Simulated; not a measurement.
Level of theory: DFT PBE, scalar-relativistic, plane waves, PAW. Settings of the last relaxation (12-atom cell): 420 eV, 6×6×6 k points, Gaussian smearing of 0.02 eV, no spin polarisation.

Energies over the elements count from the elements' standard structures at the same level (O₂ as a molecule), with no fitted energy shifts.

Task: Give a relaxed trial structure of an orthorhombic semiconductor with formula MgZn₂O₃, with a gap near 1.6 eV, a formation energy near −1.83 eV/atom and about 12 Å³ per atom, in a cell of 12 atoms.

Result: MgZn₂O₃, space group Cmc2_1 (No. 36). Around Mg lie 4 O at 1.99 Å; around Zn lie 4 O at 2.00–2.01 Å; O on a site of symmetry 1 has 1 Mg at 1.99 Å and 3 Zn at 2.00–2.01 Å; O on a site of symmetry m has 2 Mg at 1.99 Å and 2 Zn at 2.00 Å.

```
CELL_PARAMETERS angstrom
4.92358 -2.84268 0.00000
4.92358 2.84268 0.00000
0.00000 0.00000 5.26207
ATOMIC_POSITIONS crystal
Mg 0.66855 0.33145 0.49888
Mg 0.33145 0.66855 0.99888
Zn 0.66540 0.00131 0.00153
Zn 0.00131 0.66540 0.50153
Zn 0.33460 0.99869 0.50153
Zn 0.99869 0.33460 0.00153
O 0.66782 0.00078 0.61904
O 0.00078 0.66782 0.11904
O 0.33218 0.99922 0.11904
O 0.99922 0.33218 0.61904
O 0.66280 0.33720 0.11997
O 0.33720 0.66280 0.61997
```

| Property | Result |
| --- | --- |
| Volume per atom | 12.27 Å³ |
| Density | 4.58 g/cm³ |
| Energy over the elements | −1.828 eV/atom |
| Gap on the 6×6×6 mesh of the 12-atom cell | 1.62 eV |

The structure comes from a proposed guess, relaxed at this level; another structure or a mixture of phases may lie lower. Other answers may fit too; this one was computed.

Kohn–Sham gaps at this level usually fall short of measured ones. A later test with randomly moved atoms came back to the same energy, though modes that don't fit the test's cell weren't probed.

Cost: of two of the runs behind this (PBE cell relaxation; inputs of 12 atoms), the shorter needed 36 s of wall time and the longer 4.8 min, on one thread of Intel Xeon Platinum 8259CL (Skylake/Cascade Lake). Launch command: `dft run input.yaml --threads 1 --pin off --max-ram 2560MiB --backend cpu --events-out ev --progress --plain --runs-dir out`. The hosts were shared, and the program was a development build.
